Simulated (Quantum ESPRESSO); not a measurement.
The system is Ni2C, a slab with vacuum.

```xyz
6
Lattice="2.4920 0.0000 0.0000 -1.2460 2.1581 0.0000 0.0000 0.0000 22.4020" Properties=species:S:1:pos:R:3 pbc="T T T"
Ni    0.0000    0.0000    6.5000
Ni    0.0000    1.4388    8.5340
Ni    1.2460    0.7194   10.5680
Ni    0.0000    0.0000   12.6020
C     0.0000    0.0000   15.9020
C     0.0000    1.4388   15.9020
```

The cell was built by a generator and needn't be a form met in nature.

Base run:

```yaml
Program: Quantum ESPRESSO 7.5
Functional: vdW-DF-cx
Potentials_or_basis: SSSP 1.3 efficiency PBE
Cutoff: 748 eV
Density_cutoff: 5987 eV
k_mesh: 10 × 10 × 1
Occupations: cold, width 0.15 eV
Spin: collinear spin, ferromagnetic start
Starting_moments: "[1.0, 1.0, 1.0, 1.0, 0.0, 0.0] μB"
```

Its results: band gap on the k mesh none (metal or under the smearing width); net moment 2.92 μB per cell; site moments Ni +0.78, +0.77; C -0.00, +0.00 μB; largest force 0.504 eV/Å.

Q: After a change of settings the same cell gave: band gap on the k mesh none (metal or under the smearing width); net moment 2.69 μB per cell; site moments Ni +0.70, +0.72, +0.69; C -0.00, +0.00 μB; largest force 0.775 eV/Å. Which change was it?
A. functional from vdW-DF-cx to LDA; potentials or basis from SSSP 1.3 efficiency PBE to PseudoDojo 0.4.1 SR LDA standard; cutoff from 748 eV to 1333 eV; density cutoff from 5987 eV to 5333 eV
B. functional from vdW-DF-cx to PBE; dispersion from none to D3(BJ)
C. functional from vdW-DF-cx to rev-vdW-DF2

A: A.

Caveats: the potentials were made for another functional, which shifts forces and pressure (some runs).

Wall times with 6 atoms in the input: rev-vdW-DF2 single point, 14 min; PBE+D3(BJ) single point, 16 min; LDA single point, 18 min; vdW-DF-cx single point, 18 min. They ran on one thread of various AMD EPYC and Intel Xeon processors. Launch command: `OMP_NUM_THREADS=1 pw.x -in pw.in > pw.out`. Each time covers all that its run computed. The hosts were shared with other jobs, which can slow a run.
